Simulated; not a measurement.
These are results of DFT PBE, scalar-relativistic, plane waves, PAW, not measurements. All cells share a 420 eV cutoff and Γ-centred k meshes spaced at most about 0.3 Å⁻¹ (about 0.25 or finer for metals, 2π included). Spin is collinear in cells that carry moments; the others ran without spin or lost their moments.

Temperature and zero-point effects are left out.

Task: Order these relaxed structures of AlV3N4 by energy, lowest first, with the energy over the lowest of them.
A. (no moments) Space group P-43m (No. 215), cubic, a = 4.427 Å. Around Al lie 4 N at 1.89 Å; V has 4 N at 1.92 Å; around N lie 1 Al at 1.89 Å and 3 V at 1.92 Å.
B. (opposed moments up to 0.6 μB) Space group P4/mmm (No. 123), tetragonal, a = 2.892 Å, c = 8.366 Å. Al has 6 N at 2.04 Å, 4 Al at 2.89 Å and 8 V at 3.01 Å; V on a site of symmetry 4mm has 5 N at 1.98–2.05 Å, 1 N at 2.21 Å, 8 V at 2.84–2.89 Å and 4 Al at 3.01 Å; V on a site of symmetry 4/mmm is surrounded by 6 N at 2.04–2.15 Å; around N on a site of symmetry 4/mmm lie 4 Al at 2.04 Å and 2 V at 2.21 Å; 2 more sites not described.
C. (parallel moments up to 0.3 μB) Space group Pm-3m (No. 221), cubic, a = 4.118 Å. Al is surrounded by 6 N at 2.06 Å and 12 V at 2.91 Å; V has 6 N at 2.06 Å, 4 Al at 2.91 Å and 8 V at 2.91 Å; N on a site of symmetry 4/mmm has 2 Al at 2.06 Å and 4 V at 2.06 Å; N on a site of symmetry m-3m is surrounded by 6 V at 2.06 Å.

Result: B (0 meV/atom), C (83 meV/atom), A (165 meV/atom). Counting N atoms around Al and V (those within 1.25 times the shortest such distance or 1.15 times the sum of covalent radii): B has Al 6, V 6; C has Al 6, V 6; A has Al 4, V 4. All come from invented guesses.

The magnetic state reached may not be the lowest. Cells relaxed within their symmetry can be saddle points. Some types were kept out of the candidates beforehand, so the set may lack a known form.
